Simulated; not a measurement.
Level of theory: DFT PBE, scalar-relativistic, plane waves, PAW. Cutoff 420 eV, Γ-centred meshes of about 0.25 Å⁻¹ or finer for metals and 0.3 Å⁻¹ for insulators (2π included), Gaussian smearing. No spin polarisation.

All energies are static (0 K, no zero-point motion).

Compare these two cells of CsZnSbO3, each relaxed at this level.

A.

```cif
data_structure
_symmetry_space_group_name_H-M 'Pm'
_symmetry_Int_Tables_number 6
_cell_length_a 5.8266
_cell_length_b 3.3913
_cell_length_c 7.1123
_cell_angle_alpha 90.000
_cell_angle_beta 111.701
_cell_angle_gamma 90.000
_cell_volume 130.58
loop_
_atom_site_label
_atom_site_type_symbol
_atom_site_symmetry_multiplicity
_atom_site_Wyckoff_symbol
_atom_site_fract_x
_atom_site_fract_y
_atom_site_fract_z
_atom_site_occupancy
Cs1 Cs 1 b 0.37814 0.50000 0.31151 1
Zn1 Zn 1 a 0.05150 0.00000 0.65305 1
Sb1 Sb 1 a 0.63849 0.00000 0.88266 1
O1 O 1 b 0.19682 0.50000 0.64130 1
O2 O 1 b 0.84965 0.50000 0.00919 1
O3 O 1 a 0.71008 0.00000 0.63759 1
```

B.

```cif
data_structure
_symmetry_space_group_name_H-M 'P1'
_symmetry_Int_Tables_number 1
_cell_length_a 4.1038
_cell_length_b 5.1353
_cell_length_c 7.6254
_cell_angle_alpha 90.244
_cell_angle_beta 104.613
_cell_angle_gamma 113.504
_cell_volume 141.60
loop_
_atom_site_label
_atom_site_type_symbol
_atom_site_symmetry_multiplicity
_atom_site_Wyckoff_symbol
_atom_site_fract_x
_atom_site_fract_y
_atom_site_fract_z
_atom_site_occupancy
Cs1 Cs 1 a 0.06764 0.64840 0.84414 1
Zn1 Zn 1 a 0.74543 0.50108 0.31858 1
Sb1 Sb 1 a 0.54533 0.99294 0.43349 1
O1 O 1 a 0.66022 0.98124 0.69065 1
O2 O 1 a 0.27731 0.60145 0.27902 1
O3 O 1 a 0.99082 0.89983 0.41636 1
```

Question: Which is lower in energy, and by how much?

Answer: A is lower, by 7 meV/atom. A has space group Pm (No. 6), 21.8 Å³/atom and a gap of 1.84 eV on its mesh; B has space group P1 (No. 1), 23.6 Å³/atom and a gap of 1.80 eV. Counting O atoms around Cs, Sb and Zn (those within 1.25 times the shortest such distance or 1.15 times the sum of covalent radii; a plus sign parts nearer from farther groups), A has Cs 4, Zn 3, Sb 3 and B has Cs 2+3, Zn 1+2, Sb 4. The denser one is the lower, and pressure would at first widen the difference. Both come from trial cells of a structure search, whose lowest cell (P1, 28.1 Å³/atom) lies 166 meV/atom below the lower of the two.

Spin–orbit coupling, which can matter for Sb, is left out. Kohn–Sham gaps at this level usually fall short of measured ones. The missing spin–orbit coupling can work the other way here. Cells relaxed within their symmetry can be saddle points. Some structure types and database cells were kept out of the candidates from the start, so a known form may be missing.

Cost: 3 of the runs behind this (PBE cell relaxation; inputs of 6 atoms) took 1.7 to 13 min of wall time each, on 1 to 4 threads of Arm Neoverse V2. Launch command of the longest: `dft run input.yaml --threads 1 --pin off --max-ram 2560MiB --backend cpu --events-out ev --progress --plain --runs-dir out`. The hosts were shared with other jobs. The program was a development build.
